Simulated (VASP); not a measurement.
# Settings for Au: relaxation of the atoms

Au, P1 (no. 1), 6 atoms in the cell. PBE, relaxation of the atoms; PAW potentials Au (PBE set). VASP 6.6.1.

Wanted: energy within 1 meV/atom; two shortest distances of each atom within 0.01 Å.

POSCAR:
```
Au
1.0
    0.0000000000      2.0350000000      2.0350000000
    4.0700000000      0.0000000000      4.0700000000
    6.1050000000      6.1050000000      0.0000000000
Au
6
Direct
    0.0010610000      0.0025030000      0.0047840000
    0.0325260000     -0.0112560000      0.3285790000
    0.0125710000     -0.0026710000      0.6648850000
   -0.0078840000      0.5106570000     -0.0012360000
   -0.0111110000      0.4947570000      0.3310020000
   -0.0271630000      0.5060120000      0.6719860000
```

The series start from Force threshold EDIFFG (eV/Å): -0.02; Electronic threshold EDIFF (eV): 1e-6; Relaxation method: conjugate gradient, POTIM 0.5; Mixing and least electronic steps: default. Each series keeps the choices made before it, and each single choice may use up half of a tolerance.

## Force threshold EDIFFG (eV/Å)

| Force threshold EDIFFG (eV/Å) | Energy less reference (meV/atom) | Two shortest distances of each atom, largest deviation (Å) | Time (s) |
|---|---|---|---|
| -0.1 | 0.5 | 0.020 | 31 |
| -0.05 | 0.1 | 0.011 | 41 |
| -0.03 | 0.0 | 0.003 | 46 |
| -0.02 | 0.0 | 0.003 | 56 |
| -0.01 | 0.0 | 0.002 | 56 |
| -0.005 | 0.0 | 0.001 | 80 |
| -0.002 (reference) | 0.0 | 0.000 | 101 |

Chosen: -0.03, the loosest value from which every tighter one stays within half of the tolerance.

The chosen run and the next tighter one took the same steps, so the threshold itself isn't tested here.

## Electronic threshold EDIFF (eV)

| Electronic threshold EDIFF (eV) | Energy less reference (meV/atom) | Two shortest distances of each atom, largest deviation (Å) | SCF iterations | Time (s) |
|---|---|---|---|---|
| 0.001 | 0.1 | 0.007 | 38 | 35 |
| 0.0001 | 0.0 | 0.001 | 53 | 44 |
| 1e-5 | 0.0 | 0.001 | 64 | 47 |
| 1e-6 | 0.0 | 0.001 | 69 | 46 |
| 1e-7 (reference) | 0.0 | 0.000 | 87 | 64 |

Chosen: 0.0001.

## Relaxation method

| Relaxation method | Energy less reference (meV/atom) | Two shortest distances of each atom, largest deviation (Å) | SCF iterations | Time (s) |
|---|---|---|---|---|
| conjugate gradient, POTIM 0.5 | 0.0 | 0.000 | 53 | 44 |
| conjugate gradient, POTIM 0.2 | 0.0 | 0.001 | 59 | 48 |
| conjugate gradient, POTIM 1.0 | 0.0 | 0.001 | 49 | 40 |
| quasi-Newton, POTIM 0.5 | 0.0 | 0.001 | 38 | 31 |
| quasi-Newton, POTIM 0.3, 10 steps kept | 0.0 | 0.001 | 38 | 30 |
| quasi-Newton, POTIM 0.5, at least 5 electronic steps | 0.0 | 0.002 | 44 | 33 |
| damped dynamics, POTIM 0.2, SMASS 0.4 | 0.0 | 0.001 | 61 | 51 |
| damped dynamics, POTIM 0.4, SMASS 0.8 | 0.0 | 0.003 | 41 | 33 |
| velocity quench, POTIM 0.1 | 0.1 | 0.005 | 44 | 38 |

Chosen: quasi-Newton, POTIM 0.5; it saves 12.1 s of 44.

## Mixing and least electronic steps

| Mixing and least electronic steps | Energy less reference (meV/atom) | Two shortest distances of each atom, largest deviation (Å) | SCF iterations | Time (s) |
|---|---|---|---|---|
| default | 0.0 | 0.000 | 38 | 31 |
| MAXMIX 40 | 0.1 | 0.004 | 29 | 26 |
| NELMIN 4 | 0.0 | 0.001 | 42 | 35 |
| NELMIN 4, MAXMIX 40 | 0.1 | 0.003 | 38 | 32 |
| ALGO Fast | 0.3 | 0.012 | 34 | 28 |

Chosen: MAXMIX 40; it saves 5.1 s of 31.

## All choices together

| Input | Energy less reference (meV/atom) | Two shortest distances of each atom, largest deviation (Å) | Time (s) |
|---|---|---|---|
| program defaults (naive) | 0.0 | 0.004 | 40 |
| chosen settings | 0.1 | 0.007 | 26 |
| reference settings throughout | 0.0 | 0.000 | 102 |

The tolerance is met.

## The input

INCAR:
```
SYSTEM = Au
  PREC = Normal
  ENCUT = 300
  EDIFF = 1E-4
  ISMEAR = 1
  SIGMA = 0.1
  LREAL = .FALSE.
  LASPH = .TRUE.
  NELM = 100
  ALGO = Normal
  LWAVE = .FALSE.
  LCHARG = .FALSE.
  IBRION = 1
  NSW = 150
  ISIF = 2
  EDIFFG = -0.03
  POTIM = 0.5
  KPAR = 8
  MAXMIX = 40
```

KPOINTS:
```
k-points
0
Gamma
  9 5 3
```

Commands:
```
cat potpaw_PBE.64/Au/POTCAR > POTCAR
mpirun -np 8 vasp_std > vasp.out
```

The naive input happens to agree within the tolerance here, in 40 s.

Limits: the start was distorted on purpose (atoms moved at random), so the space group given is the start's and not the crystal's.

The chosen input took VASP 6.6.1 26 s on 8 cores (AMD EPYC 7R13 (Zen 3)), a shared host.

## An input that fails: ionic step far too long

VASP's message: internal error in: us.F  at line: 1398 internal ERROR SETYLM_AUG: -19 -30 5 5 -20 1 -31 If you are not a developer, you should not encounter this problem. Please submit a bug report.

Changes against the starting input:
```
- NELM = 100
- IBRION = 2
- NSW = 150
- POTIM = 0.5
+ NELM = 60
+ IBRION = 3
+ NSW = 30
+ POTIM = 5.0
+ SMASS = 0.4
```
